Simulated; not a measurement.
All cells below were computed with PBE (plane-wave PAW, no spin polarisation, atoms fixed as given).

Task: Rank them by band gap on the k mesh, smallest first (a metal counts as zero).
A.
BCl3 (420 eV, 5×5×5 mesh on the cell that ran, as a rule the primitive one, gaussian 0.0108 eV)
Space group R-3c:H (No. 167). a = 6.024 Å, b = 6.024 Å, c = 16.898 Å, α = 90.00°, β = 90.00°, γ = 120.00°
| atom | site | symmetry | x | y | z |
| --- | --- | --- | --- | --- | --- |
| B | 6b | -3. | 0.0000 | 0.0000 | 0.0000 |
| Cl | 18e | .2 | 0.9997 | 0.6663 | 0.0833 |
B.
CCl2 (420 eV, 6×6×6 mesh on the cell that ran, as a rule the primitive one, gaussian 0.0153 eV)
```
Cl C
1.0
     0.00000    3.38729    0.00000
     4.77470   -1.69365    0.00000
    -0.88060    1.69365   -6.72580
Cl C
4 2
Direct
  0.14200 0.25700 0.97300
  0.85800 0.74300 0.02700
  0.59600 0.79900 0.60700
  0.40400 0.20100 0.39300
  0.84300 0.38200 0.69600
  0.15700 0.61800 0.30400
```
C.
IrCl3 (420 eV, 5×5×5 mesh on the cell that ran, as a rule the primitive one, gaussian 0.0117 eV)
```cif
data_structure
_symmetry_space_group_name_H-M 'R-3c:H'
_symmetry_Int_Tables_number 167
_cell_length_a 6.1831
_cell_length_b 6.1831
_cell_length_c 17.2257
_cell_angle_alpha 90.000
_cell_angle_beta 90.000
_cell_angle_gamma 120.000
_cell_volume 570.32
loop_
_atom_site_label
_atom_site_type_symbol
_atom_site_symmetry_multiplicity
_atom_site_Wyckoff_symbol
_atom_site_fract_x
_atom_site_fract_y
_atom_site_fract_z
_atom_site_occupancy
Cl1 Cl 18 e 0.33367 0.33333 0.08333 1
Ir1 Ir 6 b 0.00000 0.00000 0.00000 1
```

Result: B (metal), A (0.23 eV), C (0.59 eV).

Origins: CCl2, a known structure type with other elements, at an estimated volume; BCl3, a known structure type with other elements, at an estimated volume; IrCl3, a known structure type with other elements, at an estimated volume. Caveats for one or more cells: many states at the Fermi level without spin polarisation, so a magnetic state may lie lower; the k mesh is coarse if the cell is a metal; no spin-orbit coupling, which can shift this gap by tenths of an eV.

Run times: 3 timed runs behind this (inputs of 6 to 8 atoms) needed 34 to 67 s of wall time each, on one thread (processor not recorded). The program was a development build.
